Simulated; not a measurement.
LuTe: what a change of scf.occupations.width, scf.occupations.method, basis.ecutwfc does

All numbers are calculated (PBE, no spin polarisation, no spin-orbit coupling; PAW set soft_2, 420 eV, k-mesh 3×3×3), not measured. These are the settings of the reference run.

Cell:

```
cell
1.0
     6.0466   -6.0466   -6.0466
    -6.0466   -6.0466    6.0466
    -6.0466    6.0466   -6.0466
Lu Te
16 16
Direct
  0.2500 0.5000 0.7500
  0.2500 0.7500 0.5000
  0.2500 0.0000 0.2500
  0.0000 0.5000 0.0000
  0.2500 0.2500 0.0000
  0.0000 0.7500 0.7500
  0.0000 0.0000 0.5000
  0.7500 0.5000 0.2500
  0.0000 0.2500 0.2500
  0.7500 0.7500 0.0000
  0.7500 0.0000 0.7500
  0.5000 0.5000 0.5000
  0.7500 0.2500 0.5000
  0.5000 0.7500 0.2500
  0.5000 0.0000 0.0000
  0.5000 0.2500 0.7500
  0.2500 0.7500 0.0000
  0.2500 0.0000 0.7500
  0.2500 0.2500 0.5000
  0.0000 0.7500 0.2500
  0.2500 0.5000 0.2500
  0.0000 0.0000 0.0000
  0.0000 0.2500 0.7500
  0.7500 0.7500 0.5000
  0.0000 0.5000 0.5000
  0.7500 0.0000 0.2500
  0.7500 0.2500 0.0000
  0.5000 0.7500 0.7500
  0.7500 0.5000 0.7500
  0.5000 0.0000 0.5000
  0.5000 0.2500 0.2500
  0.5000 0.5000 0.0000
```

The reference run of this cell is solved again as a single point with these keys changed:

| key | reference run | changed run |
| --- | --- | --- |
| scf.occupations.width | 0.05 | not typed |
| scf.occupations.method | gaussian | tetrahedron |
| basis.ecutwfc | 420 | 58.8 Ry |

Task: Does this change matter?

Result: 

| quantity | reference run | changed run |
| --- | --- | --- |
| energy, changed less reference (meV an atom) | 0 | 1.1 |
| pressure (GPa) | 0.0 | 0.0 |
| largest force (eV/Å) | 0.00 | 0.00 |
| gap on the mesh (eV) | 0.00 | 0.00 |

The energy moves by 1.1 meV an atom (0.03 eV for the cell). It took 9 iterations from the trained starting density.

Caveats: a single point, atoms not relaxed again; the program warns that forces and stress by tetrahedra needn't match the slope of the energy.

Run times: 3 timed runs behind this (inputs of 2 to 32 atoms) needed 2.8 to 23 s of wall time each, on 8 threads of Intel Xeon 6975P-C (Granite Rapids). For example: PBE cell relaxation (2 atoms), 2.8 s; PBE single point (32 atoms), 9 s. Launch command: `dft run input.yaml --threads 8 --pin off --max-ram 14336MiB --backend cpu --events-out ev --progress --plain --runs-dir out`. Each time covers all that its run computed. The hosts were shared, so the times are rough. The program was a development build.
